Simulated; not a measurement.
Method: DFT PBE, scalar-relativistic, plane waves, PAW. Settings: cutoff 420 eV, Γ-centred meshes spaced at most about 0.3 Å⁻¹, and about 0.25 Å⁻¹ or finer for metals (2π included), Gaussian smearing. No spin polarisation.

Temperature and zero-point effects are left out.

Two forms of Ta₂Si₂O were relaxed alike.

A.

```xyz
5
Lattice="4.0081 0.0000 0.0000 -2.0041 3.4711 0.0000 0.0000 0.0000 6.6613" Properties=species:S:1:pos:R:3 pbc="T T T"
Ta    0.0000    0.0000    4.7283
Ta    0.0000    0.0000    1.9330
Si    0.0000    2.3141    3.3307
Si    2.0041    1.1570    3.3307
O     0.0000    0.0000    0.0000
```

B.

```xyz
5
Lattice="3.3277 0.0000 0.0000 0.0000 3.3277 0.0000 0.0000 0.0000 6.5255" Properties=species:S:1:pos:R:3 pbc="T T T"
Ta    0.0000    0.0000    2.4902
Ta    1.6638    1.6638    0.1147
Si    1.6638    0.0000    4.6274
Si    0.0000    1.6638    4.6274
O     1.6638    1.6638    2.1425
```

Question: Which would you expect to be lower, and how large is the difference?

Answer: B is lower, by 30 meV/atom. A has space group P6/mmm (No. 191), 18.5 Å³/atom and no gap on its mesh; B has space group P4mm (No. 99), 14.5 Å³/atom and no gap. Counting Si or Ta atoms around O (for each partner element, those within 1.25 times its shortest distance or 1.15 times the sum of covalent radii, where it is the nearest in units of that sum or under 1.3; a plus sign parts groups by distance over the sum of covalent radii), A has O 2 and B has O 1+4. A and B both hold Si–Si nets. The denser one is the lower, and pressure would at first widen the difference. In A, Ta is surrounded by 1 O at 1.93 Å, 6 Si at 2.70 Å and 1 Ta at 2.80 Å; Si has 3 Si at 2.31 Å and 6 Ta at 2.70 Å; O has 2 Ta at 1.93 Å. In B, around Ta on its first site lie 4 O at 2.38 Å and 4 Si at 2.71 Å; around Si lie 4 Si at 2.35 Å, 4 Ta at 2.61–2.71 Å and 2 O at 2.99 Å; O has 1 Ta at 2.03 Å, 4 Ta at 2.38 Å and 4 Si at 2.99 Å; 1 more site not described. Both come from invented guesses. Shaken at random and relaxed again, A came back.

Spin–orbit coupling, which can matter for Ta, is left out. Cells without such a test can be saddle points.
